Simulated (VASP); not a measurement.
Runs of VASP 6.6.1 on SrTe. All rows change the cell; the cell of one of them follows. It takes space group I4/mmm (No. 139, tetragonal). Conventional cell: a = 4.599 Å, b = 4.599 Å, c = 6.706 Å, α = 90.00°, β = 90.00°, γ = 90.00°. Around Sr (site symmetry 4/mmm) lie 6 Te at 3.25 to 3.35 Å. Te (site symmetry 4/mmm) is surrounded by 6 Sr at 3.25 to 3.35 Å. The cell was built by a generator and needn't be a form met in nature.

```csv
level,cell,smearing,gap on the mesh (eV),pressure (GPa)
PBE,biaxial_xy strain -3.0%,fermi-dirac 0.02 eV,1.56,2.7
r2SCAN,shear_xy strain -4.8%,gaussian 0.01 eV,2.00,0.1
PBE,uniaxial_z strain -1.0%,fermi-dirac 0.02 eV,1.71,(b)
PBE,shear_xy strain -4.8%,fermi-dirac 0.02 eV,1.61,(a)
```

Alike in all rows: task single point; potentials or basis VASP PAW PBE potentials, release 64 (Sr_sv, Te); no spin polarisation; k mesh 6 × 6 × 6; cutoff (eV) 520.

Question: Fill in the values left out.

Answer: (a) 0.3; (b) 0.6.

Caveats: spin-orbit coupling is left out, which moves the levels of the heavy elements; the PAW data sets were made with another functional, which shifts forces and pressure a little (some runs).

A k mesh can miss the band edges, and the runs leave out spin-orbit coupling on Sr, Te.

Wall-clock times with 2 atoms in the input: PBE single point (3 runs), 47 s to 1.7 min each; r2SCAN single point, 5.2 min. They ran on one MPI rank of AMD EPYC 7R43 (Zen 3). Launch command: `mpirun -np 1 vasp_std > vasp.out`. The times give a sense of scale, and aren't a controlled comparison. The hosts were shared, so the times are rough.
